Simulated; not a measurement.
Cu Kα1 powder pattern (kinematic, no thermal factors).
```
2θ (°)  relative intensity
 18.43                   2
 19.89                   3
 27.24                   2
 28.28                   1
 33.96                 100
 37.35                  19
 40.42                  31
 56.20                  23
 58.49                  10
 65.21                  14
 69.39                  24
 71.48                  11
 79.64                   2
 87.41                   3
```

The pattern is computed from a structure relaxed with the program, DFT PBE, scalar-relativistic, plane waves, PAW. No spin polarisation. Its elements are Cu, Sn.

Question: Give the structure.

Answer: CuSn3.
Space group P4/mmm (No. 123). a = 4.459 Å, b = 4.459 Å, c = 4.812 Å, α = 90.00°, β = 90.00°, γ = 90.00°
```
atom  site  symmetry       x       y       z
  Cu    1b     4/mmm  0.0000  0.0000  0.5000
  Sn    2f      mmm. 0.0000  0.5000  0.0000
  Sn    1d     4/mmm  0.5000  0.5000  0.5000
```

A pattern alone doesn't exclude other cells with like lines; this is the one computed.

Another cell of CuSn3 relaxed alike, in P4/mmm, lies 122 meV/atom lower, so this cell isn't the stable form at this level.

It was reached by relaxing an invented guess, and it needn't be the stable form of this composition.

Wall times with 4 atoms in the input, where recorded: PBE single point, 95 s; PBE cell relaxation (2 runs), 3.4 to 4.2 min each. They ran on one thread of Intel Xeon Platinum 8259CL (Skylake/Cascade Lake). Each time covers all that its run computed. The hosts were shared, and the program was a development build.
